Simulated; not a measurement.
All numbers below come from DFT PBE, scalar-relativistic, plane waves, PAW. Settings: cutoff 420 eV, Γ-centred meshes spaced at most about 0.3 Å⁻¹, and about 0.25 Å⁻¹ or finer for metals (2π included), Gaussian smearing. No spin polarisation.

Temperature and zero-point effects are left out.

Two relaxed structures of Na2Be6Ag:

A.

```cif
data_structure
_symmetry_space_group_name_H-M 'C2/m'
_symmetry_Int_Tables_number 12
_cell_length_a 7.4623
_cell_length_b 5.6454
_cell_length_c 6.3349
_cell_angle_alpha 90.000
_cell_angle_beta 116.234
_cell_angle_gamma 90.000
_cell_volume 239.39
loop_
_atom_site_label
_atom_site_type_symbol
_atom_site_symmetry_multiplicity
_atom_site_Wyckoff_symbol
_atom_site_fract_x
_atom_site_fract_y
_atom_site_fract_z
_atom_site_occupancy
Na1 Na 4 i 0.19795 0.50000 0.13955 1
Be1 Be 4 i 0.84402 0.50000 0.38004 1
Be2 Be 8 j 0.08893 0.81153 0.40792 1
Ag1 Ag 2 a 0.00000 0.00000 0.00000 1
```

B.

```cif
data_structure
_symmetry_space_group_name_H-M 'Fm-3m'
_symmetry_Int_Tables_number 225
_cell_length_a 8.0272
_cell_length_b 8.0272
_cell_length_c 8.0272
_cell_angle_alpha 90.000
_cell_angle_beta 90.000
_cell_angle_gamma 90.000
_cell_volume 517.24
loop_
_atom_site_label
_atom_site_type_symbol
_atom_site_symmetry_multiplicity
_atom_site_Wyckoff_symbol
_atom_site_fract_x
_atom_site_fract_y
_atom_site_fract_z
_atom_site_occupancy
Na1 Na 8 c 0.25000 0.75000 0.75000 1
Be1 Be 24 e 0.30348 0.00000 0.00000 1
Ag1 Ag 4 a 0.00000 0.00000 0.00000 1
```

Question: Which is lower in energy, and by how much?

Answer: A is lower, by 0.33 eV/atom. A has space group C2/m (No. 12), 13.3 Å³/atom and no gap on its mesh; B has space group Fm-3m (No. 225), 14.4 Å³/atom and no gap. Counting all near atoms (those within 1.25 times the shortest distance at each site; a plus sign parts nearer from farther groups; a slash parts the counts of unlike sites), A has Na 14, Be 7/5+3, Ag 8+4 and B has Na 12+4, Be 5, Ag 6. The denser one is the lower, and pressure would at first widen the difference. Even the lower one lies +0.28 eV/atom against the reference forms of the elements (uncorrected), so neither is stable at this level. Origin: A, invented, then shaken at random and relaxed again; B, invented. Shaken at random and relaxed again, B falls into A, 0.33 eV/atom lower, so it is a saddle point or a shallow minimum.

Cells without such a test can be saddle points.
